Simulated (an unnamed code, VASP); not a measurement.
# Two plane-wave programs on BAs

INCAR

```
SYSTEM = BAs
PREC     = Accurate       ! precision mode
ENCUT    = 520            ! plane-wave cutoff, eV
EDIFF    = 1E-6           ! SCF threshold, eV
ISMEAR   = 0              ! smearing method
SIGMA    = 0.05           ! smearing width, eV
LREAL    = .FALSE.        ! projectors in reciprocal space
LASPH    = .TRUE.         ! aspherical terms in the spheres
NELM     = 60             ! most SCF steps
ALGO     = Normal         ! electronic algorithm
ISIF     = 2              ! what is computed and relaxed
LWAVE    = .FALSE.        ! write WAVECAR
LCHARG   = .FALSE.        ! write CHGCAR
LDIPOL   = .TRUE.       
IDIPOL   = 3            
DIPOL    = 0.5 0.5 0.257
GGA      = PE             ! functional
IVDW     = 12             ! dispersion correction
NBANDS   = 11             ! bands
```

The input KPOINTS:

```
regular mesh
0
G
  9 9 1
  0 0 0
```

Contents of POSCAR:

```
BAs
1.0
    3.3752582386      0.0000000000      0.0000000000
   -1.6876291193      2.9230593790      0.0000000000
    0.0000000000      0.0000000000     17.5000000000
B As
1 1
Direct
    0.3333333333      0.6666666667      0.2571428571
    0.6666666667      0.3333333333      0.2571428571
```

Input for the unnamed code:

```yaml
crystal:
  lattice:
    - [3.3752582386, 0.0, 0.0]
    - [-1.6876291193, 2.923059379, 0.0]
    - [0.0, 0.0, 17.5]
  atoms:
    - { symbol: B, position: [0.3333333333, 0.6666666667, 0.2571428571] }
    - { symbol: As, position: [0.6666666667, 0.3333333333, 0.2571428571] }
basis:
  ecutwfc: 420
kpoints:
  mp_grid: { grid: [9, 9, 1] }
hamiltonian:
  xc: pbe
  dispersion: d3bj
scf:
  occupations: { method: gaussian, width: 0.05 }
output:
  forces: true
  eigenvalues: true
efield:
  axis: 3
  dipole_correction: true
  ramp_width: 0.04
```

Alike in both runs: task single point; functional PBE; dispersion D3(BJ); k mesh 9 × 9 × 1; occupations gaussian, width 0.05 eV; no spin polarisation.

|  | VASP | unnamed code |
| --- | --- | --- |
| version | VASP 6.6.1 | unnamed code |
| potentials or method | VASP PAW PBE potentials, release 64 (B, As) | scalar-relativistic, plane waves, PAW |
| plane-wave cutoff (eV) | 520 | 420 |
| valence electrons in the cell | 8 | 18 |

VASP gave:

```
gap on the k mesh at the Fermi level (eV) : 0.74
least direct gap on the mesh (eV)         : 0.74
```

**Question.** Estimate the unnamed code's values.

**Answer.** gap on the k mesh at the Fermi level (eV): 0.75; least direct gap on the mesh (eV): 0.75.

The two sets of potentials don't hold the same shells in valence.
